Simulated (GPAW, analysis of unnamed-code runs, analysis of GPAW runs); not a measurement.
# Charge-transition level of substitutional Se in Si (PBE) (GPAW), part 3 of 6

How near does this set-up come to the measured charge-transition level? Subject: substitutional Se in Si. Set-up: PBE, plane waves 500 eV, 64-site cell, PBE lattice, k: the zone centre alone then 2x2x2 shifted, symmetric start, dielectric constants 11.7 and 11.7 (handbook). The model is a cell of 64 host atoms with 1 Si taken out and 1 Se put in. The level is the Fermi energy at which two charge states have equal formation energy, after a correction for the images of the charge. Another start tests whether the structure found is the lowest.

GPAW 26.7.0; PBE, plane waves 500 eV, 64-site cell, PBE lattice, k: the zone centre alone then 2x2x2 shifted, symmetric start, dielectric constants 11.7 and 11.7 (handbook).

So far: Starting point; Relaxation, charge +2; Single point, charge +2.

## 4. Relaxation, charge +1

Level of this step: GPAW plane-wave PAW DFT, PBE; relaxation of all atoms of a defect supercell (GPAW).

The input, run.py:

```python
import numpy as np
from ase.io import read, write
from ase.parallel import parprint, world
from gpaw import GPAW, PW
from ase.optimize import BFGS

atoms = read('POSCAR')
magmoms = np.zeros(len(atoms))
magmoms[[7, 3, 41, 26]] = 1 / 4
atoms.set_initial_magnetic_moments(magmoms)
calc = GPAW(mode=PW(500),
            xc='PBE',
            kpts={'size': (1, 1, 1), 'gamma': True},
            charge=1,
            occupations={'name': 'fermi-dirac', 'width': 0.01, 'fixmagmom': True},
            nbands=137,
            convergence={'density': 1e-05, 'forces': 0.001},
            maxiter=150,
            symmetry='off',
            txt='gpaw.txt')
atoms.calc = calc
opt = BFGS(atoms, trajectory='relax.traj', logfile='-')
done = opt.run(fmax=0.02, steps=80)
parprint('Converged:', done)
energy = atoms.get_potential_energy()
forces = atoms.get_forces()
parprint(f'Energy: {energy:.6f} eV, largest force {np.linalg.norm(forces, axis=1).max():.4f} eV/A')
calc.write('gs.gpw')
write('final.xyz', atoms)
parprint('Moments:', atoms.get_magnetic_moments().round(3))
for s in range(calc.get_number_of_spins()):
    parprint('Levels (eV), spin', s, calc.get_eigenvalues(kpt=0, spin=s)[-16:].round(3))
```

The input, POSCAR:

```
Si Se Si
 1.0000000000000000
    10.9496899409217718    0.0000000000000009    0.0000000000000000
    -0.0000000000000036   10.9496899409217754    0.0000000000000000
     0.0000000000000000    0.0000000000000009   10.9496899409217718
 Si  Se  Si 
   7   1  56
Direct
  0.0000000004355884  0.0000000004355882  0.2500000004355883
  0.0000000004355884  0.2500000004355882  0.0000000004355883
[... 1 atom line left out ...]
  0.2500000004355884  0.2500000004355882  0.2500000004355883
  0.1250000001967486  0.1250000001967483  0.3750000001967486
  0.1250000001967486  0.3750000001967483  0.1250000001967486
  0.3750000001967486  0.1250000001967483  0.1250000001967486
  0.3750000001967486  0.3750000001967483  0.3750000001967486
[... 5 atom lines left out ...]
  0.1250000001967486  0.3750000001967483  0.6250000001967486
[... 12 atom lines left out ...]
  0.2500000004355884  0.5000000004355882  0.5000000004355882
[... 10 atom lines left out ...]
  0.6250000001967486  0.3750000001967482  0.1250000001967486
[... 3 atom lines left out ...]
  0.5000000004355883  0.2500000004355882  0.5000000004355882
[... 3 atom lines left out ...]
  0.6250000001967486  0.3750000001967482  0.6250000001967486
[... 2 atom lines left out ...]
  0.5000000004355883  0.5000000004355881  0.2500000004355883
[... 3 atom lines left out ...]
  0.6250000001967486  0.6250000001967482  0.3750000001967486
[... 10 atom lines left out ...]
  0.8750000001967486  0.8750000001967484  0.8750000001967486
```

The run is started by

```bash
$ OMP_NUM_THREADS=1 mpirun -n 4 gpaw python run.py > stdout
```

Output:

```text
__  _  _
 | _ |_)|_||  |
 |__||  | ||/\| - 26.7.0

Input parameters:
  mode=PW(ecut=500.0),
  charge=1,
  convergence={'density': 1e-05, 'forces': 0.001},
  kpts=MonkhorstPack(size=(1, 1, 1), gamma=True),
  maxiter=150,
  nbands=137,
  occupations=Occupations(name='fermi-dirac', width=0.01, fixmagmom=True),
  symmetry=Symmetry(point_group=False, time_reversal=False),
  xc=XC(name='PBE')

Diagonalizing LCAO Hamiltonian
Converting LCAO to pw mode

                       Si           Si
              Si            Si
                   Si           Si
                Si Si        Si  Si
          Si            Si
           Si  Si    Si Si   Si   Si
            SSi          SSi
       Si        Si Si Si     Si    Si
              Si  Si        Si Si
         Si        Si Si        Si
              SiSi Se      SiSi  Si
          SSi           Si
            Si Si    Si  Si  Si   Si
             Si           Si
       Si        Si Si        Si
                  Si           Si
         Si           Si
              Si           Si

Atoms  # Å, Bohr magnetons
|    | symbol |        x |        y |        z |    initial magnetic moments |
|----|--------|----------|----------|----------|-----------------------------|
|  0 |     Si | 0.000000 | 0.000000 | 2.737422 | ( 0.0000,  0.0000,  0.0000) |
|  1 |     Si | 0.000000 | 2.737422 | 0.000000 | ( 0.0000,  0.0000,  0.0000) |
|  2 |     Si | 2.737422 | 0.000000 | 0.000000 | ( 0.0000,  0.0000,  0.0000) |
|  3 |     Si | 2.737422 | 2.737422 | 2.737422 | ( 0.0000,  0.0000,  0.2500) |
|  4 |     Si | 1.368711 | 1.368711 | 4.106134 | ( 0.0000,  0.0000,  0.0000) |
|  5 |     Si | 1.368711 | 4.106134 | 1.368711 | ( 0.0000,  0.0000,  0.0000) |
|  6 |     Si | 4.106134 | 1.368711 | 1.368711 | ( 0.0000,  0.0000,  0.0000) |
|  7 |     Se | 4.106134 | 4.106134 | 4.106134 | ( 0.0000,  0.0000,  0.2500) |
|  8 |     Si | 0.000000 | 0.000000 | 8.212267 | ( 0.0000,  0.0000,  0.0000) |
|  9 |     Si | 0.000000 | 2.737422 | 5.474845 | ( 0.0000,  0.0000,  0.0000) |
| 10 |     Si | 2.737422 | 0.000000 | 5.474845 | ( 0.0000,  0.0000,  0.0000) |
| 11 |     Si | 2.737422 | 2.737422 | 8.212267 | ( 0.0000,  0.0000,  0.0000) |
| 12 |     Si | 1.368711 | 1.368711 | 9.580979 | ( 0.0000,  0.0000,  0.0000) |
| 13 |     Si | 1.368711 | 4.106134 | 6.843556 | ( 0.0000,  0.0000,  0.0000) |
| 14 |     Si | 4.106134 | 1.368711 | 6.843556 | ( 0.0000,  0.0000,  0.0000) |
| 15 |     Si | 4.106134 | 4.106134 | 9.580979 | ( 0.0000,  0.0000,  0.0000) |
| 16 |     Si | 0.000000 | 5.474845 | 2.737422 | ( 0.0000,  0.0000,  0.0000) |
[...]
Unit cell  # Å
| periodic |         x |         y |         z |   lengths |    angles |
|----------|-----------|-----------|-----------|-----------|-----------|
|      yes | 10.949690 |  0.000000 |  0.000000 | 10.949690 | 90.000000 |
|      yes | -0.000000 | 10.949690 |  0.000000 | 10.949690 | 90.000000 |
|      yes |  0.000000 |  0.000000 | 10.949690 | 10.949690 | 90.000000 |

Number of symmetries: 1
Symmetry operations  # r_c * U_cc + t_c -> r_c
|   | kind |            matrix            |
|---|------|------------------------------|
| 0 |  E   |  1, 0, 0,  0, 1, 0,  0, 0, 1 |

BZ-sampling:
  Number of BZ points: 1
  Number of IBZ points: 1

  Monkhorst-Pack size: [1, 1, 1]
  Monkhorst-Pack shift: [0, 0, 0]

K-points  # in reciprocal-cell coordinates
|   |                                coordinates |     weight |
|---|--------------------------------------------|------------|
| 0 | (  0.00000000,   0.00000000,   0.00000000) | 1.00000000 |

Plane wave coefficients: 16686
Cutoff: 500.0 eV

Spin-components: 2 (collinear spins)
Bands:           137
Projectors:      320
Spin-degeneracy: 1
Datatype:        float64

Density:
  Valence electrons: 258.0
  Components: 2
  Grid points: [60 60 60]
  Charge: 1.0  # |e|

Potential:
  Grid points: [60 60 60]

species:
  Si:
    name:    Silicon
    Z:       14.0
    valence: 4
    core:    10
    charge:  0.0  # [|e|]
    compensation charges:
      type: gauss
      rc: 0.33  # [Å]
      lmax: 2
    cutoffs:
      filter: 1.86  # [Å]
      core: 2.06  # [Å]
    projectors
    | kind |    occ | energy [eV] | rcut [Å] |
    |------|--------|-------------|----------|
    |   3s |  2.000 |     -10.812 |    1.058 |
    |   3p |  2.000 |      -4.081 |    1.058 |
    |    s |        |      16.399 |    1.058 |
    |    p |        |      23.130 |    1.058 |
    |    d |        |       0.000 |    1.058 |

    Using partial waves for Si as LCAO basis

  Se:
    name:    Selenium
    Z:       34.0
    valence: 6
    core:    28
    charge:  0.0  # [|e|]
    compensation charges:
      type: gauss
      rc: 0.27  # [Å]
      lmax: 2
    cutoffs:
      filter: 1.77  # [Å]
      core: 2.67  # [Å]
    projectors
    | kind |    occ | energy [eV] | rcut [Å] |
    |------|--------|-------------|----------|
    |   4s |  2.000 |     -17.277 |    0.847 |
    |   4p |  4.000 |      -6.512 |    1.005 |
    |    s |        |       9.935 |    0.847 |
    |    p |        |      20.699 |    1.005 |
    |    d |        |       0.000 |    0.847 |

    Using partial waves for Se as LCAO basis

Reference energy: -562943.219895  # eV

eigensolver:
  PPCG
  Converge bands: occupied
  niter=2

density mixing:
  MSR1-Mixer
  Pratt-step length: 0.05
  Maximum mixing coefficient: 0.75
  Old densities: 10
  SVD Regularization: 0.005
  Good broyden scale: 1.0
  Trust region scale: 1.0
  Backstep threshold: 4.0
  History deletion threshold: 6.0
  Fourier metric: weight=20.0, sigma=0.015

occupation numbers:
  Fixed magnetic moment: 1.000
  Fermi-Dirac:
    width: 0.0100  # eV

poisson solver:
  ecut: 4000.0  # eV
  uniform background charge: 1.0  # electrons

xc functional:
  name: PBE with 2 nearest neighbor stencil

convergence criteria:
- Maximum integral of absolute [dens]ity change: 1e-05 electrons / valence electron
- Maximum change in the atomic [forces] across last 2 cycles: 0.001 eV/Ang OR
Maximum error relative to the maximum force is below inf
- Maximum [total energy] change in last 3 cyles: 0.0005 eV / valence electron
- Maximum integral of absolute [eigenst]ate change: 4e-08 eV^2 / valence electron
maximum number of iterations: 150

SCF iterations
|iter     | |      energy | eigst |  dens |force |  magmom |
|---------|-|-------------|-------|-------|------|---------|
|iter:   1| | -345.613124 | -0.06 |       |      |  +0.9945|
|iter:   2| | -345.030053 | -2.12 | -0.78 |      |  +0.9948|
|iter:   3| | -345.393832 | -1.30 | -0.81 |      |  +0.9988|
[...]
|      yes |  0.000000 |  0.000000 | 10.949690 | 10.949690 | 90.000000 |

convergence criteria:
- Maximum integral of absolute [dens]ity change: 1e-05 electrons / valence electron
- Maximum change in the atomic [forces] across last 2 cycles: 0.001 eV/Ang OR
Maximum error relative to the maximum force is below inf
- Maximum [total energy] change in last 3 cyles: 0.0005 eV / valence electron
- Maximum integral of absolute [eigenst]ate change: 4e-08 eV^2 / valence electron
maximum number of iterations: 150

SCF iterations
|iter     | |      energy | eigst |  dens |force |  magmom |
|---------|-|-------------|-------|-------|------|---------|
|iter:   1| | -341.933591c| -4.77 |       |      |  +0.9991|
|iter:   2| | -341.933195c| -6.22 | -3.15 |      |  +0.9992|
|iter:   3| | -341.932629c| -5.27 | -3.24 |      |  +0.9994|
|iter:   4| | -341.932569c| -6.15 | -3.62 |      |  +0.9995|
|iter:   5| | -341.932559c| -6.87 | -3.90 |      |  +0.9997|
|iter:   6| | -341.932559c| -8.03c| -4.13 |      |  +0.9999|
|iter:   7| | -341.932559c| -8.00c| -4.51 |      |  +1.0000|
|iter:   8| | -341.932559c| -8.50c| -4.98 |      |  +1.0000|
|iter:   9| | -341.932559c| -9.06c| -5.45c|-1.48 |  +1.0000|
|iter:  10| | -341.932559c| -9.34c| -5.76c|-4.14c|  +1.0000|

Converged in 10 steps
Energy contributions relative to reference atoms: (reference = -562943.219895)

Energy contributions:
  Kinetic:         421.214077
  Coulomb:        -377.929907
  Zero:             -0.729178
  External:          0.000000
  Xc:             -384.487544
  Entropy:          -0.000014
  Spinorbit:         0.000000
  ----------------------------
  Free energy:    -341.932566
  Extrapolated:   -341.932559

dipole moment: (-90.443085, -90.443085, -90.442865)  # |e|*Ang

Total magnetic moment: (0.000000, 0.000000, 1.000000)

Local magnetic moments
|        x |        y |         z |
|----------|----------|-----------|
[...]
Fermi levels: 5.544, 5.215
Eigenvalues  # (at kpt = [0.000, 0.000, 0.000])
| band index |      eig [eV] | occ [0-1] |      eig [eV] | occ [0-1] |
|------------|---------------|-----------|---------------|-----------|
[...]
|        ... |               |           |               |           |
[...]
Gap: 0.558 eV
Transition (v -> c):
  (s=1, k=0, n=128, [0.00, 0.00, 0.00]) -> (s=0, k=0, n=129, [0.00, 0.00, 0.00])
No difference between direct/indirect transitions

Forces  # eV/Ang
|        x |        y |        z |
|----------|----------|----------|
[...]
Si           Si
              Si            Si
                   Si           Si
                Si Si        Si  Si
          Si            Si
           Si  Si    Si Si   Si   Si
            SSi          SSi
       Si        Si Si Si     Si    Si
              Si  Si        Si Si
         Si        Si Si        Si
              SiSi Se      SiSi  Si
          SSi           SSi
            Si Si    Si  Si  Si   Si
             Si           Si
       Si        Si Si        Si
                  Si           Si
         Si           Si
              Si           Si

Atoms  # Å, Bohr magnetons
|    | symbol |         x |         y |         z |    initial magnetic moments |
|----|--------|-----------|-----------|-----------|-----------------------------|
[...]
|  7 |     Se |  4.106133 |  4.106133 |  4.106133 | ( 0.0000,  0.0000,  0.0226) |
[...]
| 56 |     Si |  5.476349 |  5.476349 |  8.220400 | ( 0.0000,  0.0000,  0.0018) |
| 57 |     Si |  5.476349 |  8.220401 |  5.476347 | ( 0.0000,  0.0000,  0.0018) |
| 58 |     Si |  8.220401 |  5.476349 |  5.476347 | ( 0.0000,  0.0000,  0.0018) |
| 59 |     Si |  8.211394 |  8.211394 |  8.211394 | ( 0.0000,  0.0000, -0.0000) |
| 60 |     Si |  6.844214 |  6.844214 |  9.584888 | ( 0.0000,  0.0000, -0.0003) |
| 61 |     Si |  6.844215 |  9.584886 |  6.844214 | ( 0.0000,  0.0000, -0.0003) |
| 62 |     Si |  9.584886 |  6.844215 |  6.844214 | ( 0.0000,  0.0000, -0.0003) |
| 63 |     Si |  9.580979 |  9.580979 |  9.580980 | ( 0.0000,  0.0000,  0.0002) |

Unit cell  # Å
| periodic |         x |         y |         z |   lengths |    angles |
|----------|-----------|-----------|-----------|-----------|-----------|
|      yes | 10.949690 |  0.000000 |  0.000000 | 10.949690 | 90.000000 |
|      yes | -0.000000 | 10.949690 |  0.000000 | 10.949690 | 90.000000 |
|      yes |  0.000000 |  0.000000 | 10.949690 | 10.949690 | 90.000000 |

convergence criteria:
- Maximum integral of absolute [dens]ity change: 1e-05 electrons / valence electron
- Maximum change in the atomic [forces] across last 2 cycles: 0.001 eV/Ang OR
Maximum error relative to the maximum force is below inf
- Maximum [total energy] change in last 3 cyles: 0.0005 eV / valence electron
- Maximum integral of absolute [eigenst]ate change: 4e-08 eV^2 / valence electron
maximum number of iterations: 150

SCF iterations
|iter     | |      energy | eigst |  dens |force |  magmom |
|---------|-|-------------|-------|-------|------|---------|
|iter:   1| | -341.933735c| -5.09 |       |      |  +0.9999|
|iter:   2| | -341.933529c| -6.43 | -3.32 |      |  +0.9999|
|iter:   3| | -341.933287c| -5.60 | -3.42 |      |  +1.0000|
|iter:   4| | -341.933264c| -6.75 | -3.76 |      |  +1.0000|
|iter:   5| | -341.933259c| -7.26 | -4.04 |      |  +1.0000|
|iter:   6| | -341.933259c| -7.73c| -4.36 |      |  +1.0000|
|iter:   7| | -341.933259c| -8.24c| -4.82 |      |  +1.0000|
|iter:   8| | -341.933259c| -8.79c| -5.32c|-1.56 |  +1.0000|
|iter:   9| | -341.933259c| -9.14c| -5.68c|-3.82c|  +1.0000|

Converged in 9 steps
Energy contributions relative to reference atoms: (reference = -562943.219895)

Energy contributions:
  Kinetic:         421.225488
  Coulomb:        -377.941178
  Zero:             -0.729183
  External:          0.000000
  Xc:             -384.488379
  Entropy:          -0.000013
  Spinorbit:         0.000000
  ----------------------------
  Free energy:    -341.933266
  Extrapolated:   -341.933259

dipole moment: (99.668642, 99.668642, 99.668916)  # |e|*Ang

Total magnetic moment: (0.000000, 0.000000, 1.000000)

Local magnetic moments
|        x |        y |         z |
|----------|----------|-----------|
[...]
Fermi levels: 5.544, 5.215
Eigenvalues  # (at kpt = [0.000, 0.000, 0.000])
| band index |      eig [eV] | occ [0-1] |      eig [eV] | occ [0-1] |
|------------|---------------|-----------|---------------|-----------|
[...]
|        ... |               |           |               |           |
[...]
|        129 |         5.870 |     0.000 |         5.893 |     0.000 |
|        130 |         5.870 |     0.000 |         5.893 |     0.000 |
|        131 |         5.870 |     0.000 |         5.893 |     0.000 |
|        132 |         5.965 |     0.000 |         5.984 |     0.000 |
|        133 |         5.965 |     0.000 |         5.984 |     0.000 |
|        134 |         6.135 |     0.000 |         6.159 |     0.000 |
|        135 |         6.190 |     0.000 |         6.245 |     0.000 |
|        136 |         6.190 |     0.000 |         6.245 |     0.000 |

Gap: 0.557 eV
Transition (v -> c):
  (s=1, k=0, n=128, [0.00, 0.00, 0.00]) -> (s=0, k=0, n=129, [0.00, 0.00, 0.00])
No difference between direct/indirect transitions

Forces  # eV/Ang
|        x |        y |        z |
|----------|----------|----------|
[...]
|  0.00292 |  0.00292 |  0.00465 |  # Si  56
|  0.00292 |  0.00464 |  0.00293 |  # Si  57
|  0.00464 |  0.00292 |  0.00293 |  # Si  58
| -0.00185 | -0.00185 | -0.00184 |  # Si  59
|  0.01079 |  0.01079 | -0.00644 |  # Si  60
|  0.01078 | -0.00644 |  0.01081 |  # Si  61
| -0.00644 |  0.01078 |  0.01081 |  # Si  62
|  0.00000 |  0.00000 | -0.00000 |  # Si  63

# Writing to gs.gpw (mode='')
```

Relaxation path:

```
step  energy less that of the first step (eV)
   0                                   0.0000
   1                                  -0.2137
   2                                  -0.6287
   3                                  -0.6595
   4                                  -0.6851
   5                                  -0.6995
   6                                  -0.7067
   7                                  -0.7097
   8                                  -0.7111
   9                                  -0.7118
```

The atoms that moved most (Å):

```
atom      dx      dy      dz  length
Si27  -0.110   0.110   0.110   0.191
Si42   0.110  -0.110   0.110   0.191
Si49   0.110   0.110  -0.110   0.191
 Si4  -0.110  -0.110  -0.110   0.191
Si21  -0.018   0.018  -0.021   0.033
Si37   0.018  -0.018  -0.021   0.033
 Si5  -0.018  -0.018   0.021   0.033
 Si6  -0.018   0.021  -0.018   0.033
```

Neighbours of Se8 at the end:

```
atom  distance (Å)
 Si4         2.562
Si49         2.562
Si42         2.562
Si27         2.562
 Si6         3.896
 Si7         3.896
Si23         3.896
Si38         3.896
Si14         3.896
Si15         3.896
Si46         3.896
Si31         3.896
Si53         3.896
 Si5         3.896
Si21         3.896
Si37         3.896
```

Read from the output:

| Item | Value |
| --- | --- |
| total moment | 1.0000 μB |

First to last step the energy falls by 0.712 eV; the largest move, 0.19 Å, is that of Si27 and 3 other atoms alike.

(Part 3 of 6 ends here.)

[Logs are printed without paths, hosts, clocks, repeated set-up lines and the standing remarks that a program may print on its own settings, such as how far it seeks lower states.]

[Hosts, paths, dates, database ids (printed as entryN), source tags and the programs' standing remarks are cut or masked in the printed files.]

[For some hosts the program warned that the k-mesh of the response run may be too coarse for force constants and the static dielectric constant; such warnings are not shown here.]
